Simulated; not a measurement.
Level of theory: DFT PBE, scalar-relativistic, plane waves, PAW. All cells share a 420 eV cutoff and Γ-centred k meshes spaced about 0.3 Å⁻¹ or finer (0.25 for metals, 2π included). Collinear spin in cells that started with moments and kept them past the coarse steps, no spin elsewhere.

All energies are static (0 K, no zero-point motion). All come from trial cells, and lower structures may exist.

Question: These unrelaxed guesses for ZnPd4F3 are each relaxed within their symmetry. Order them by the energy at which they end, lowest first.
1.

```
Zn Pd F
1.0
     2.85274   -5.68538    0.00000
     2.85274    5.68538    0.00000
     0.00000    0.00000    3.60872
Zn Pd F
1 4 3
Cartesian
  0.0000 0.0000 1.8044
  1.4907 -1.4804 0.0000
  4.2147 -1.4804 0.0000
  1.4907 1.4804 0.0000
  4.2147 1.4804 0.0000
  2.8527 2.9223 0.0000
  2.8527 -2.9223 0.0000
  2.8527 0.0000 0.0000
```

2.

```
Zn Pd F
1.0
     4.36662    0.00000    0.00000
    -2.18331    3.78160    0.00000
     0.00000    0.00000    8.02568
Zn Pd F
1 4 3
Direct
  0.00000 0.00000 0.93824
  0.33333 0.66667 0.93514
  0.66667 0.33333 0.05426
  0.66667 0.33333 0.65657
  0.00000 0.00000 0.27830
  0.17868 0.82132 0.60096
  0.17868 0.35735 0.60096
  0.64265 0.82132 0.60096
```

3.

```
Zn Pd F
1.0
     4.45443    0.00000    0.00000
    -2.22722    3.85765    0.00000
     0.00000    0.00000    7.41521
Zn Pd F
1 4 3
Direct
  0.00000 0.00000 0.00000
  0.50000 0.00000 0.50000
  0.00000 0.50000 0.50000
  0.50000 0.50000 0.50000
  0.00000 0.00000 0.50000
  0.50000 0.00000 0.00000
  0.00000 0.50000 0.00000
  0.50000 0.50000 0.00000
```

4.

```
Zn Pd F
1.0
     3.11491    0.00000    0.00000
    -1.55745    2.69759    0.00000
     0.00000    0.00000   11.46035
Zn Pd F
1 4 3
Direct
  0.00000 0.00000 0.00000
  0.33333 0.66667 0.87392
  0.33333 0.66667 0.37643
  0.66667 0.33333 0.12608
  0.66667 0.33333 0.62357
  0.00000 0.00000 0.50000
  0.00000 0.00000 0.25286
  0.00000 0.00000 0.74714
```

Answer: 1 (ends in Cmmm, 0 meV/atom), 4 (ends in P-3m1, 44 meV/atom), 2 (ends in P3m1, 61 meV/atom), 3 (ends in P6/mmm, 74 meV/atom).

For metals, differences of a few meV/atom aren't resolved. In Cmmm, P6/mmm an odd number of electrons in the primitive cell allows no gap without spin; a larger cell or a magnetic state could open one. Another magnetic order may lie lower. The Cmmm cell has imaginary phonons, to 122i cm⁻¹ on its k mesh, which in a cell without a gap can be an artefact. Without a clear test, and held by symmetry: P-3m1, P3m1 and P6/mmm. Some structure types and database cells were kept out of the candidates from the start, so a known form may be missing.

Timing: 8 of the runs behind this (PBE cell relaxation; inputs of 8 atoms) took 53 s to 4.6 min of wall time each (median 83 s), on one thread of Intel Xeon 6975P-C (Granite Rapids). Launch command: `dft run input.yaml --threads 1 --pin off --max-ram 2560MiB --backend cpu --events-out ev --progress --plain --runs-dir out`. The hosts were shared, and the program was a development build.
